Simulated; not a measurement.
# AlCu: can entropy hold this alloy together?

Theory: DFT PBE, scalar-relativistic, plane waves, PAW.

Cutoff 420 eV; k points 7×7×4 on the computed 16-atom cell (Γ-centred); Gaussian smearing, width 0.10 eV; no spin polarisation.

Cells of 16 atoms on a hcp lattice, 8 Al, 8 Cu, each occupation relaxed without symmetry on a coarser mesh and computed once more. α is the first-shell Warren–Cowley parameter of unlike pairs (negative: unlike neighbours in excess, 0: random). ΔH counts from the elements in their standard crystals.

```
cell      α  ΔH (meV/atom) V (Å³/atom) rms shift from sites (Å)
   1   0.00            -91        13.70                      0.09
   2  -0.25           -162        13.52                      0.09
   3   0.08            -95        13.74                      0.08
```

Task: Weigh the mixing energy against the ideal entropy.

Result: Ideal mixing gives S = −k_B Σ x ln x = 0.693 k_B per atom (5.8 J/(mol K)), worth 60 meV/atom at 1000 K. The cell nearest to random, 1, has ΔH = -91 meV/atom. It is already below the pure elements, so the rivals are ordered compounds, not the elements: strong attraction usually means ordering on cooling. ΔH includes the cost of putting the elements on this lattice where they prefer another, and what the coarser relaxation leaves, which can only raise it; vibrational entropy is left out.

Task: Does the alloy prefer like or unlike neighbours?

Result: Across α from -0.25 to 0.08 the energy spans 71 meV/atom, a slope of 220 meV/atom per unit of α. Lower α is lower in energy: unlike neighbours are favoured, a tendency to order, which fits the negative ΔH. With 3 cells this is a hint: farther shells and local relaxation also differ between them.

The final mesh leaves forces up to 0.08 eV/Å and stresses up to 1.2 GPa.

Cost: 6 runs of about 42 core-minutes in all (earlier runs that led there not counted), on Intel Xeon Processor @ 2.50GHz (Skylake/Cascade Lake) (shared hosts).